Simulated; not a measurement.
The calculation used DFT PBE, scalar-relativistic, plane waves, PAW. Settings: cutoff 420 eV, Γ-centred meshes spaced at most about 0.3 Å⁻¹, and about 0.25 Å⁻¹ or finer for metals (2π included), Gaussian smearing. Collinear spin in cells that started with moments and kept them past the coarse steps, no spin elsewhere.

These are static total energies at zero pressure. All come from trial cells, and lower structures may exist.

Question: These unrelaxed guesses for CoW₃ are each relaxed within their symmetry. Order them by the energy at which they end, lowest first.
A.

```
CELL_PARAMETERS angstrom
2.80433 0.00000 0.00000
-1.40216 2.42862 0.00000
0.00000 0.00000 9.16910
ATOMIC_POSITIONS crystal
Co 0.66667 0.33333 0.50000
W 0.33333 0.66667 0.75000
W 0.33333 0.66667 0.25000
W 0.66667 0.33333 0.00000
```

B.

```
CELL_PARAMETERS angstrom
2.80537 0.00000 0.00000
0.00000 2.80537 0.00000
0.00000 0.00000 7.93478
ATOMIC_POSITIONS crystal
Co 0.50000 0.50000 0.00000
W 0.00000 0.00000 0.75000
W 0.00000 0.00000 0.25000
W 0.50000 0.50000 0.50000
```

C.

```
CELL_PARAMETERS angstrom
4.45325 0.00000 0.00000
0.00000 4.45325 0.00000
0.00000 0.00000 3.14892
ATOMIC_POSITIONS crystal
Co 0.00000 0.00000 0.50000
W 0.50000 0.00000 0.00000
W 0.50000 0.50000 0.50000
W 0.00000 0.50000 0.00000
```

Answer: B (ends in P4/mmm, 0 meV/atom), C (ends in P4/mmm, 34 meV/atom), A (ends in P-6m2, 191 meV/atom). Even the lowest end lies +0.17 eV/atom against the elements.

These runs have no spin–orbit coupling, which can matter for W. Another magnetic order may lie lower. Trial moments died out on the coarse mesh in P4/mmm; another magnetic start might hold. Cells relaxed within their symmetry can be saddle points. Some structure types and database cells were kept out of the candidates from the start, so a known form may be missing.

Wall-clock times with 4 atoms in the input, where recorded: PBE single point, 25 s; PBE cell relaxation (3 runs), 6.4 to 24 min each. They ran on one thread of Intel Xeon at 2.5 GHz (Skylake/Cascade Lake). Launch command: `dft run input.yaml --threads 1 --pin off --max-ram 2560MiB --backend cpu --events-out ev --progress --plain --runs-dir out`. This isn't a like-for-like benchmark. The hosts were shared, so the times are rough. The program was a development build.
